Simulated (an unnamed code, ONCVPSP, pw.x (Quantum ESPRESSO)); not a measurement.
platinum: does the ONCV potential hold in the solid?

- Element: Pt
- Generator: ONCVPSP 4.0.1.1 (patched build)
- Type: optimised norm-conserving Vanderbilt (ONCV)
- Functional: PBE
- Relativity: scalar-relativistic
- Frozen core: [Kr] 4d10 4f14
- Valence charge: 18
- Reference configuration: 5s2 5p6 5d9 6s1
- Partial waves: 5s+6s: rc 1.60 bohr, ncon 4, nbas 8, qcut 6.6 1/bohr, 4 projectors, debl 2.6 Ha; 5p: rc 1.80 bohr, ncon 3, nbas 7, qcut 8 1/bohr, 2 projectors, debl 3.9 Ha; 5d: rc 2.15 bohr, ncon 4, nbas 8, qcut 7.1 1/bohr, 2 projectors, debl 3.7 Ha
- Local potential: polynomial inside 1.15 bohr (lpopt 5, dvloc0 0 Ha)
- Core correction: Teter function, fcfact 2.25, rcfact 1.05

Atomic tests: cutoffs needed: 18 Ha and 23 Ha (the cutoffs (Ha) at which the residual kinetic energy of the hardest occupied pseudo-wave falls to 1 and 0.1 mHa per electron); ghost test: ghosts flagged at negative energy: s at -1009.0 eV; GHOST(+) flags only above 600 eV; a true bound ghost makes a file unfit for plane-wave use; largest excitation error: -7.2 meV (all-electron minus pseudo) for 5s2 5p6 5d7 6s0, out of 4 test configurations.

Crystal test: bcc Pt in pw.x 7.5, no spin, 15³ k-points, Fermi–Dirac smearing 0.01 Ry, cutoffs 55/220 Ry. The reference is all-electron LAPW (unnamed code) with the same functional, mesh and smearing; V0 and B0 come from Birch–Murnaghan fits to the pressures at five volumes. Errors are pseudo minus all-electron; Δ is the rms difference of the E(V) curves that follow from these fits, minima aligned, over ±6 % about the mean V0. Mesh and smearing are coarse, so the numbers serve the comparison and aren't converged zero-temperature values; the lattice is a test structure that the element need not adopt.

All-electron: a0 = 3.165 Å (V0 = 15.85 Å³/atom), B0 = 235.3 GPa.

Question: How far does the potential miss the all-electron equation of state?

Answer: mean pressure error (GPa): -2.39; a0 (Å): 3.154; a0 error (%): -0.34; B0 error (%): +1.6; Δ (meV/atom): 8.4. Note: ghosts flagged at negative energy: s at -1009.0 eV; GHOST(+) flags only above 600 eV. A true bound ghost makes a file unfit for plane-wave use.

| V (Å³/atom) | P all-electron (GPa) | P pseudo (GPa) |
| --- | --- | --- |
| 15.066 | 13.63 | 10.74 |
| 15.463 | 6.17 | 3.56 |
| 15.859 | -0.19 | -2.55 |
| 16.255 | -5.60 | -7.74 |
| 16.652 | -10.19 | -12.14 |

Question: At the middle volume, how do free energy and pressure move when the wave cutoff is lowered (ecutrho kept at four times it)?

Answer:

```
cutoff (Ry)  shift of F (meV/atom)  shift of P (GPa)
         25                +5973.1           -257.24
         33                 +646.6            -44.08
         44                  +14.7             -1.05
```

The run at the middle volume (120 k-points, 8 iterations) took about 28 s on one core of a shared host (Neoverse-N1, 64 threads, 124 GiB, load 58).
